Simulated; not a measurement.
A plane-wave run on K$_{2}$TlAg

Input file of the program:

```yaml
crystal:
  lattice:
    - [5.031715, 4.010753, -0.059747]
    - [5.087079, -4.08052, 0.014218]
    - [0.027291, 0.055871, -6.040807]
  atoms:
    - { symbol: Tl, position: [0.192999, 0.766109, 0.802539] }
    - { symbol: Tl, position: [0.765003, 0.237278, 0.26727] }
    - { symbol: Ag, position: [0.49959, 0.448375, 0.992007] }
    - { symbol: Ag, position: [0.477771, 0.475371, 0.507985] }
    - { symbol: K, position: [0.701005, 0.976265, 0.724181] }
    - { symbol: K, position: [0.330006, 0.003319, 0.249149] }
    - { symbol: K, position: [0.044117, 0.669814, 0.291297] }
    - { symbol: K, position: [0.020502, 0.332516, 0.729173] }
kpoints:
  mp_grid: { grid: [3, 3, 3], shift: [0.5, 0.0, 0.5] }
magnetization:
  spin_polarized: false
scf:
  occupations: { method: fermi_dirac }
  lower_state_search: "off"
  max_iter: 200
hamiltonian:
  pseudopotentials: { kind: paw }
  xc: pbesol
basis:
  ecutwfc: 420
  fft_grid_basis: typed
output:
  forces: true
  stress: true
  eigenvalues: true
  bader: true
  populations: true
  elf: true
  write_potential: true
  volumetric_format: npy
  dos:
    e_range: [-12, 8]
    de: 0.05
    projected: { site_lists: { Ag: [Ag], K: [K], Tl: [Tl] } }
checkpoint:
  read: saved_state
```

Run as

```sh
dft run input.yaml --threads 2 --pin off --max-ram 2560MiB --backend cpu --events-out ev --progress --plain --runs-dir out
```

The saved state is an earlier solution for the same cell, perhaps on another mesh. 

Output (shortened):

```
Pseudopotentials: kind: paw
Pseudopotential: Tl, paw, valence charge 13, recommended cutoff 420 eV (normal), Tl.paw
Pseudopotential: Ag, paw, valence charge 19, recommended cutoff 420 eV (normal), Ag.paw
Pseudopotential: K, paw, valence charge 9, recommended cutoff 420 eV (normal), K.paw
Functional definition: PBEsol
  exchange = pbesol_x
  correlation = pbesol_c
Crystal: 8 atoms, lattice volume = 247.255 Å³
Basis set: ecut = 420 eV, 4805 PW (Γ), exchange–correlation on 90×90×90 points (8 copies of the dense FFT grid, shifted against one another)
Bands: 60, of which v1, the nominal top of the filled ones, is band 50 counted from 1 (49 counted from 0)
Symmetry: 1 space group operations
Space group: P1 (ITA 1), of the structure as read, at distance tolerance 6.3e-5 Å
k-points: 14 of 27 (time reversal used)
Initial density: read from a saved state, or passed on in memory by an earlier SCF of this step, an earlier step, the calling program or the single point that the run made first
Functional: x = pbesol(κ = 0.804, μ = 0.1235), c = pbesol(β = 0.046)
Free energy (F): -43698.8637 eV
Harris-Foulkes:  -43698.8637 eV  (|F-HF|=2.64e-8)
Internal energy: -43698.6922 eV  (E = F + TS)
E sigma→0 (E₀):  -43698.7780 eV
Entropy (-TS):   -0.1715 eV (-21.437 meV/atom)
Fermi energy:    7.5399 eV
--- Per-component energies (eV) ---
  E_band       = -1240.7433
  E_kinetic    = 2745.1524
  E_local      = -12504.9618  (includes V_loc(G=0)·N_el)
  E_nonlocal   = 857.6800
  E_hartree    = 5280.9285
  E_xc         = -1359.1703
  E_vxc        = -1408.6807  (∫ρ·V_xc dr)
  E_paw        = -30753.6296  (= ΣΔE_a)
  E_vpaw       = -1491.8010  (= ΣTr[D̂ρ^β])
  E_aug_tail   = 0.0006  (compensation charges beyond the density's cutoff)
  E_ewald      = -7965.8454
  E_core_change = 1.1535  (= ΣΔE_core)
  E_smearing   = -0.1715  (= −TS)
--- Forces (eV/Å), atoms counted from 1 ---
  atom   1  Tl     0.5996     0.3615     0.4617
  atom   2  Tl     0.3650     1.7439     0.4365
  atom   3  Ag    -0.0036    -0.7954     0.6299
  atom   4  Ag     0.1358    -0.8156    -0.9181
  atom   5  K     -0.6167    -0.2937    -0.3551
  atom   6  K      0.3737     0.0072    -0.0783
  atom   7  K     -0.7341    -0.3434     0.2172
  atom   8  K     -0.1196     0.1353    -0.3938
--- Stress (GPa, compression-positive) ---
        3.3735       0.4946      -0.1225
        0.4946       3.9956      -0.2938
       -0.1225      -0.2938       4.4658
  P = ⅓ Tr σ = 3.9450 GPa (39.450 kbar)
--- Löwdin populations: 8 sites ---
  site symbol       q [e]
     0     Tl     14.2646
     1     Tl     14.2888
     2     Ag     18.7349
     3     Ag     18.7771
     4      K      8.3795
     5      K      8.3847
     6      K      8.3687
     7      K      8.3817
  spilling = 0.0042 (of n_electrons = 100.0000)
--- Bader charges: 8 sites ---
  site symbol  charge [e]  shift [e]
     0     Tl     -0.6942     0.0000
     1     Tl     -0.6346     0.0007
     2     Ag     -0.5738     0.0003
     3     Ag     -0.6071     0.0003
     4      K      0.6302     0.0000
     5      K      0.6342     0.0000
     6      K      0.6135     0.0000
     7      K      0.6319     0.0000
```

Absolute energies hang on the potentials; compare differences alone.

Origin: a cell with some sites substituted, so it need not be a known compound. Caveats: the k mesh is coarse if the cell is a metal; atoms or cell far from equilibrium.

It took 69 s on 2 threads of Arm Neoverse N1 (shared host), peak memory 0.61 GiB, starting from a saved density.
